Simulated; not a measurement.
Unnamed-code input

```yaml
crystal:
  lattice:
    - [0.0, 2.4111428816, 2.4111428816]
    - [2.4111428816, 0.0, 2.4111428816]
    - [2.4111428816, 2.4111428816, 0.0]
  atoms:
    - { symbol: Sn, position: [0.0, 0.0, 0.0] }
hamiltonian:
  xc: hse06
  pseudopotentials:
    kind: paw
    paw:
      Sn: "pseudopotentials/Sn.paw"
basis:
  ecutwfc: 420
  fft_grid_basis: typed
kpoints:
  mp_grid: { grid: [6, 6, 6], shift: [0, 0, 0] }
magnetization:
  spin_polarized: false
scf:
  occupations: { method: fermi_dirac, width: 0.1 }
```

and its output:

```
Engine: dft, aarch64-unknown-linux-gnu
Pseudopotentials: kind: paw
Pseudopotential: Sn, paw, valence charge 14, recommended cutoff 420 eV (normal) 
Functional definition: HSE06
  parameter a = 0.25
  parameter omega = 0.11/bohr
  exchange = pbe_x - a*pbe_x_sr(omega) + a*exact_x_sr(omega)
  correlation = pbe_c
Crystal: 1 atoms, lattice volume = 28.035 Å³
Basis set: ecut = 420 eV, 537 PW (Γ)
Bands: 11, of which v1, the nominal top of the filled ones, is band 7 counted from 1 (6 counted from 0)
Symmetry: 48 space group operations
Space group: Fm-3m (ITA 225), of the structure as read, at distance tolerance 3.0e-5 Å
k-points: 16 of 216
Non-local potential: Sn, projectors of the file, l = 0: 2, l = 1: 2, l = 2: 2, l = 3: 2
PAW form: soft (Blöchl's): semilocal exchange-correlation on the pseudo side does not see the compensation charge
PAW frozen core: Sn, regenerated for the run's functional, and the local potential with it (the file was generated under x = pbe(κ = 0.804, μ = 0.2195149727645171), c = pbe(β = 0.06672455060314922))
PAW one-centre angular grid: Sn, 590 points (default); XC on 64 Gauss nodes
Initial density: superposition of atomic densities (neutral atoms: chi_scale 0, normalization atom), corrected by the library's trained network
Initial wavefunctions: pseudopotential atomic-orbital guess
Functional: x = pbe(κ = 0.804, μ = 0.2195149727645171), c = pbe(β = 0.06672455060314922), warm-up for x = pbe(κ = 0.804, μ = 0.2195149727645171) + 0.25 (exact − pbe) at short range (hse, ω = 0.20786987370883472 Å⁻¹), c = pbe(β = 0.06672455060314922); HSE06 as pw.x's `hse` composes it (authors' and Libxc's form: `xc: wpbeh`)
SCF iter   1: F=—  HF=-6024.051362 eV  |F-HF|=—  |Δ(HF+E_count)|=         —  Δρ=1.11e-3  dr2=5.15e-4  ethr=1.77e-3  ⟨swp⟩=8.8  Hψ=796  notcnv=0
SCF iter   2: F=—  HF=-6024.051518 eV  |F-HF|=—  |Δ(HF+E_count)|=   1.57e-4  Δρ=7.60e-4  dr2=2.32e-4  ethr=3.68e-6  ⟨swp⟩=4.2  Hψ=472  notcnv=0  defer=2
iter 3 solved again at ethr=6.47e-8 eV; its pass at ethr=1.66e-6 eV (dr2=9.05e-6 eV) is discarded
SCF iter   3: F=—  HF=-6024.051514 eV  |F-HF|=—  |Δ(HF+E_count)|=   4.49e-6  Δρ=1.38e-4  dr2=8.45e-6  ethr=6.47e-8  ⟨swp⟩=4.1  Hψ=737  notcnv=0  defer=1
SCF iter   4: F=—  HF=-6024.051512 eV  |F-HF|=—  |Δ(HF+E_count)|=   1.55e-6  Δρ=1.40e-5  dr2=2.54e-8  ethr=6.04e-8  ⟨swp⟩=2.6  Hψ=308  notcnv=0  defer=1
SCF iter   5: F=—  HF=-6024.051512 eV  |F-HF|=—  |Δ(HF+E_count)|=   1.42e-7  Δρ=9.75e-6  dr2=2.12e-8  ethr=1.82e-10  ⟨swp⟩=5.1  Hψ=572  notcnv=0
SCF iter   6: F=—  HF=-6024.051512 eV  |F-HF|=—  |Δ(HF+E_count)|=   6.02e-9  Δρ=6.04e-6  dr2=6.51e-9  ethr=1.51e-10  ⟨swp⟩=2.0  Hψ=291  notcnv=0
SCF iter   7: F=—  HF=-6024.051512 eV  |F-HF|=—  |Δ(HF+E_count)|=  2.73e-12  Δρ=3.22e-6  dr2=2.27e-9  ethr=4.65e-11  ⟨swp⟩=3.3  Hψ=334  notcnv=0  defer=1
SCF iter   8: F=-6024.051512 eV  HF=-6024.051512 eV  |F-HF|=2.66e-10  |Δ(HF+E_count)|=  7.05e-10  Δρ=1.64e-6  dr2=5.75e-10  ethr=1.62e-11  ⟨swp⟩=2.1  Hψ=293  notcnv=0  defer=1
SCF 1 converged in 8 iterations: F = -6024.051512 eV  dr2 = 5.75e-10
Initial density: handed on by an earlier stage of this run
Initial wavefunctions: those handed on with the density
Functional: x = pbe(κ = 0.804, μ = 0.2195149727645171) + 0.25 (exact − pbe) at short range (hse, ω = 0.20786987370883472 Å⁻¹), c = pbe(β = 0.06672455060314922); HSE06 as pw.x's `hse` composes it (authors' and Libxc's form: `xc: wpbeh`)
Exchange kernel: α = 0.2500, screened, ω = 0.2079 Å⁻¹, Wigner–Seitz truncation, v(0) = 1044.6654 eV·Å³, q-mesh 6×6×6, nearest image of the exchange supercell L = 20.46 Å, pair-density grid 15×15×15, without the augmentation charges, whose exchange is taken in its separable form by FFT convolution over the k-point mesh (sized by the pseudopotential files, 20×20×20 at the most), smooth part of the exact exchange by density-matrix convolution
Frozen-core exchange: fock
iter 1 solved again at ethr=1.98e-5 eV; its pass at ethr=1.00e-1 eV (dr2=2.77e-3 eV) is discarded
SCF iter   1: F=—  HF=-6028.070613 eV  |F-HF|=—  |Δ(HF+E_count)|=         —  Δρ=5.24e-3  dr2=3.84e-3  ethr=1.98e-5  ⟨swp⟩=4.8  Hψ=1042  notcnv=0
SCF iter   2: F=—  HF=-6028.069318 eV  |F-HF|=—  |Δ(HF+E_count)|=   1.30e-3  Δρ=1.67e-3  dr2=5.53e-4  ethr=1.98e-5  ⟨swp⟩=3.0  Hψ=368  notcnv=0
SCF iter   3: F=—  HF=-6028.071193 eV  |F-HF|=—  |Δ(HF+E_count)|=   1.88e-3  Δρ=9.71e-4  dr2=1.32e-4  ethr=2.82e-6  ⟨swp⟩=4.0  Hψ=409  notcnv=0
SCF iter   4: F=—  HF=-6028.071168 eV  |F-HF|=—  |Δ(HF+E_count)|=   2.55e-5  Δρ=1.68e-4  dr2=6.52e-6  ethr=9.03e-7  ⟨swp⟩=2.6  Hψ=311  notcnv=0
SCF iter   5: F=-6028.071188 eV  HF=-6028.071188 eV  |F-HF|=9.39e-8  |Δ(HF+E_count)|=   2.00e-5  Δρ=5.33e-5  dr2=4.91e-7  ethr=3.03e-8  ⟨swp⟩=4.2  Hψ=488  notcnv=0  defer=2
SCF 2 stopped early in 5 iterations: F = -6028.071188 eV  dr2 = 4.91e-7
hybrid outer 1: dexx = +1.987e-3 eV, tail = 2.45e-5 eV
Exchange kernel: α = 0.2500, screened, ω = 0.2079 Å⁻¹, Wigner–Seitz truncation, v(0) = 1044.6654 eV·Å³, q-mesh 6×6×6, nearest image of the exchange supercell L = 20.46 Å, pair-density grid 15×15×15, without the augmentation charges, whose exchange is taken in its separable form by FFT convolution over the k-point mesh (sized by the pseudopotential files, 20×20×20 at the most), smooth part of the exact exchange by density-matrix convolution
Frozen-core exchange: fock
SCF iter   1: F=—  HF=-6028.071051 eV  |F-HF|=—  |Δ(HF+E_count)|=         —  Δρ=2.11e-5  dr2=9.33e-8  ethr=8.76e-7  ⟨swp⟩=4.1  Hψ=403  notcnv=0
SCF iter   2: F=-6028.071052 eV  HF=-6028.071052 eV  |F-HF|=1.31e-8  |Δ(HF+E_count)|=   7.85e-7  Δρ=1.06e-5  dr2=5.33e-8  ethr=5.21e-10  ⟨swp⟩=4.7  Hψ=564  notcnv=0
SCF 3 converged in 2 iterations: F = -6028.071052 eV  dr2 = 5.33e-8
hybrid outer 2: dexx = +1.796e-7 eV, tail = 1.19e-7 eV, Δε = 3.02e-3 eV (about 3.86e-4 eV left of the loop's levels)
hybrid SCF converged: 2 outer / 7 inner (+8 warm-up), last move |dexx| = 1.80e-7 eV, tail = 1.19e-7 eV
Stability not checked: this state was not tested for a lower state beside it, because the functional holds exact exchange (a hybrid, or Hartree-Fock), whose exchange loop this test does not read (fock_operator; see scf.lower_state_search)
Free energy (F): -6028.071052 eV
Frozen-core exchange: fock
Harris-Foulkes:  -6028.071052 eV  (|F-HF|=1.31e-8)
Internal energy: -6028.035814 eV  (E = F + TS)
E sigma→0 (E₀):  -6028.053433 eV
Entropy (-TS):   -0.035238 eV (-35.238 meV/atom)
Fermi energy:    10.541960 eV
--- Per-component energies (eV) ---
  E_band       = -112.509302
  E_kinetic    = 185.111178
  E_local      = -844.178797  (includes V_loc(G=0)·N_el)
  E_nonlocal   = -33.776476
  E_hartree    = 528.085250
  E_xc         = -300.713493
  E_vxc        = -76.972260  (∫ρ·V_xc dr)
  E_exx        = -36.022446  (= α·E_x^exact, valence–valence)
  E_paw        = -4185.112913  (= ΣΔE_a)
  E_vpaw       = -326.812977  (= ΣTr[D̂ρ^β])
  E_aug_tail   = -0.000000  (compensation charges beyond the density's cutoff)
  E_ewald      = -1341.686989
  E_core_change = 0.258873  (= ΣΔE_core)
  E_smearing   = -0.035238  (= −TS)
  E_closure    = -0.000000  (closes the sum)
  Σ components = -6028.071052   (vs F -6028.071052, Δ=0.00e0)
--- Band table (eV; the first three rows and the last of 16) ---
  k-point 0: bands = ["-13.4622", "-13.4622", "-13.4622", "-13.3886", "-13.3886", "-1.8718", "18.7003", "18.7003", "18.7003", "21.6908"]
  k-point 1: bands = ["-13.4614", "-13.4464", "-13.4464", "-13.3852", "-13.3852", "-1.2472", "14.3490", "17.9539", "17.9539", "20.7250"]
  k-point 2: bands = ["-13.4618", "-13.4475", "-13.4475", "-13.3450", "-13.3450", "0.6199", "8.8910", "17.0349", "17.0349", "20.5235"]
  k-point 15: bands = ["-13.4867", "-13.4616", "-13.3639", "-13.3488", "-13.2996", "5.2692", "7.3532", "9.9912", "10.7333", "19.9986"]
  guard bands above this table: 1 of the run's 11 bands, where the rule asks 2: the bands that hold charge and the lowest empty level above them stay in the table. The solve was not asked for them (output.publish_guard_bands: true or output.eigenvalues: true publishes all)
```

Launched by

```sh
dft run input.yaml --threads 4 --pin off --max-ram 8192MiB --backend cpu --events-out ev --progress --plain --runs-dir out
```

On 4 threads of Arm Neoverse V1 (shared host) this took about 3.8 s of wall time and 11 s of CPU time, with 0.72 GiB at the peak.
